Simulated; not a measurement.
## AuCu3-type ThPb3

Computed with an electronic-structure code (plane waves, PAW, 420 eV cutoff): HSE06, scalar-relativistic, no spin polarisation, Γ-centred 4×4×4 mesh, 0.05 eV Gaussian smearing. The datasets are the program's generated set soft_2.

```xyz
4
Lattice="4.8959 0.0000 0.0000 0.0000 4.8959 0.0000 0.0000 0.0000 4.8959" Properties=species:S:1:pos:R:3 pbc="T T T"
Th    0.0000    0.0000    0.0000
Pb    0.0000    2.4479    2.4479
Pb    2.4479    2.4479    0.0000
Pb    2.4479    0.0000    2.4479
```

The start was a prototype's sites filled with these elements; the Crystallography Open Database holds the compound in this structure.

The volume is at zero pressure for this level.

The cell has space group Pm-3m (read at 0.01 Å). In it the stress is -0.05, -0.05, -0.05, 0.00, 0.00, 0.00 GPa and the largest force component 0.000 eV/Å. Each change below starts from this cell, without further relaxation. Stress is in GPa, positive in compression, in the order xx, yy, zz, yz, xz, xy; energies are counted from the cell above and are free energies with the smearing's entropy, which match forces and stress in a metal.

Task: One atom was moved along a Cartesian axis, and these forces appeared. Which atom, and about how far?
```tsv
atom	Fx (eV/Å)	Fy	Fz
Th1	0.000	0.000	0.116
Pb2	0.000	0.000	-0.279
Pb3	0.000	0.000	0.129
Pb4	0.000	0.000	0.034
```

Result: Atom 2 (Pb) is moved by 0.08 Å along z; the energy changes by 11.4 meV per cell.

Task: What stress follows from an engineering strain of 3 % in xy, atoms carried along?

Result: -0.46, -0.46, 0.79, 0.00, 0.00, -0.63 GPa; the energy changes by 7.3 meV per cell.
The change of the stress over the strain gives a clamped-atom stiffness of about 21 GPa for this component.

No spin–orbit coupling, a notable omission for heavy elements. Pressures of hybrids are less tightly converged. For a metal under a hybrid functional this mesh is coarse.

The restoring force on the displaced Pb is shared almost equally by Th and Pb3, while Pb4 takes little. All three sublattices lie at the same distance, but the contacts to Pb4 are perpendicular to the displacement and are only sheared, whereas the others are partly stretched or compressed. This suggests that Th–Pb and Pb–Pb interactions stiffen this motion comparably, as expected if Th d states mix with Pb p states.

Every atom sits on an inversion centre, which homogeneous strain preserves, so no internal relaxation follows the shear. The clamped-atom value of 21 GPa is therefore also the relaxed shear stiffness, within the finite-strain estimate.

The normal stresses are less ordinary. Cubic symmetry forbids them at first order in this shear, yet the zz component reaches 0.79 GPa, larger in magnitude than the shear stress itself. Their nearly unchanged sum points to a tetragonal response, probably from electrons redistributed among sparsely sampled states near the Fermi level rather than from ordinary lattice anharmonicity.

Time and hardware: 3 timed runs behind this (HSE06 single point; inputs of 4 atoms) took 49 s to 3.3 min of wall time each, on 4 threads of Arm Neoverse V1. Launch command: `dft run input.yaml --threads 4 --pin off --max-ram 8192MiB --backend cpu --events-out ev --progress --plain --runs-dir out`. The hosts were shared, so the times are rough. The program was a development build.
